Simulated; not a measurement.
Notes on Cs2MoBr6

```yaml
crystal:
  lattice:
    - [0.00000, 5.32080, 5.32080]
    - [5.32080, 0.00000, 5.32080]
    - [5.32080, 5.32080, 0.00000]
  atoms:
    - { symbol: Cs, position: [0.25000, 0.25000, 0.25000] }
    - { symbol: Cs, position: [0.75000, 0.75000, 0.75000] }
    - { symbol: Mo, position: [0.00000, 0.00000, 0.00000] }
    - { symbol: Br, position: [0.23060, 0.76940, 0.23060] }
    - { symbol: Br, position: [0.23060, 0.76940, 0.76940] }
    - { symbol: Br, position: [0.76940, 0.23060, 0.76940] }
    - { symbol: Br, position: [0.76940, 0.23060, 0.23060] }
    - { symbol: Br, position: [0.23060, 0.23060, 0.76940] }
    - { symbol: Br, position: [0.76940, 0.76940, 0.23060] }
```

Level: r2SCAN, no spin polarisation; 500 eV; 6×6×6 Γ-centred mesh; fermi-dirac occupations (width 0.0344 eV); the program, fixed geometry.

What is the formation energy?

-1.25 eV an atom against the elements' usual phases (free molecules for gases, crystals otherwise, with no correction for O₂ or N₂), so it is bound against them; other compounds may still compete. Relaxing would lower it.

Describe some of the short contacts.

Mo–Br at 2.45 Å: least valence density 0.56 e/Å³ and ELF 0.31 there. Cs–Br at 3.77 Å: least valence density 0.05 e/Å³ and ELF 0.03 there. These are pseudo-fields; inside the PAW spheres they differ from the all-electron ones.

Give the Bader charges.

Bader charges in e: Cs +0.85, Mo +1.63, Br -0.56. In the mean Mo gives up most and Br takes most.

Is there a gap?

It is a metal, with about 11 states/eV a cell as the mean within 0.25 eV of the Fermi level, mostly Mo d (70 %) and Br p (27 %).

Is the cell too large or too small?

The pressure is 3.3 GPa (compression positive), so with the atoms held at these fractions the cell would first expand; the forces are large, so a full relaxation may end otherwise.

Where is the largest force?

The largest is on Br8 (and as large on other atoms): 1.22 eV/Å, components (0.00, 0.00, 1.22). It makes 180° with the line to a nearest neighbour, Mo3 at 2.45 Å, pointing away from it.

Origin: a known structure type with other elements, at an estimated volume, so it need not be a known compound. Caveats: many states at the Fermi level without spin polarisation, so a magnetic state may lie lower; the Fermi level lies in a narrow band between gaps, which spin or distortion may split.

The run behind this (9 atoms in its input) took 2 min on one thread of Intel Xeon Platinum 8375C (Ice Lake). The command was `dft run input.yaml --threads 1 --pin off --max-ram 2560MiB --backend cpu --events-out ev --progress --plain --runs-dir out`. The host was shared, so the time is rough. The program was a development build.
